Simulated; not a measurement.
## What a trial cell of NiH3 relaxes into

Method: DFT PBE, scalar-relativistic, plane waves, PAW. Cutoff 420 eV, Γ-centred k mesh, Gaussian smearing, no spin polarisation in the final step.

The start puts NiH3 on the AlF3 structure type (R-3c, No. 167), with Ni in place of Al, H in place of F, at a guessed volume.

```xyz
8
Lattice="2.1175 1.2226 3.5636 -2.1175 1.2226 3.5636 0.0000 -2.4451 3.5636" Properties=species:S:1:pos:R:3 pbc="T T T"
Ni    0.0000    0.0000    5.3454
Ni    0.0000    0.0000    0.0000
H    -0.3070   -1.2226    4.4545
H     1.2123    0.3454    4.4545
H    -0.9052    0.8772    4.4545
H     0.3070    1.2226    6.2363
H    -1.2123   -0.3454    6.2363
H     0.9052   -0.8772    6.2363
```

Steps on the 6×6×6 mesh (8 atoms). 7 of 7 steps are shown, and the free energy counts from the last. Trial steps that were taken back and renewals of the plane-wave basis can be among the rows.

```csv
step,ΔF (meV/atom),V (Å³/atom),P (GPa),largest force component (eV/Å)
1,12.6,6.92,4.20,0.146
2,9.0,7.03,1.93,0.105
3,4.8,7.06,-1.28,0.031
4,2.5,6.90,-2.69,0.035
5,0.4,6.69,-1.77,0.038
6,-0.5,6.54,0.00,0.003
7,0.0,6.54,-0.05,0.003
```

A final relaxation ran on a 12×12×12 mesh. The relaxed crystal, R-3c (No. 167):

```
Ni H
1.0
     2.07980    1.20077    3.49788
    -2.07980    1.20077    3.49788
     0.00000   -2.40154    3.49788
Ni H
2 6
Direct
  0.50000 0.50000 0.50000
  0.00000 0.00000 0.00000
  0.12316 0.37684 0.75000
  0.75000 0.12316 0.37684
  0.37684 0.75000 0.12316
  0.87684 0.62316 0.25000
  0.25000 0.87684 0.62316
  0.62316 0.25000 0.87684
```

```yaml
Volume_per_atom: 6.55 Å³
Density: 3.91 g/cm³
Energy_over_the_elements: 0.24 eV/atom
Gap_on_the_12×12×12_mesh: 0 eV (a metal)
```

Formation energies are uncorrected and refer to the elements' standard structures at the same level (H₂ as a molecule).

The final run used a 12×12×12 mesh on its 8-atom cell and 0.10 eV smearing. For metals, differences of a few meV/atom aren't resolved.

Symmetry constrained the relaxation, so the result can be a saddle point.

Cost: 3 runs of about 1.7 core-minutes in all, on Arm Neoverse V1 (shared hosts).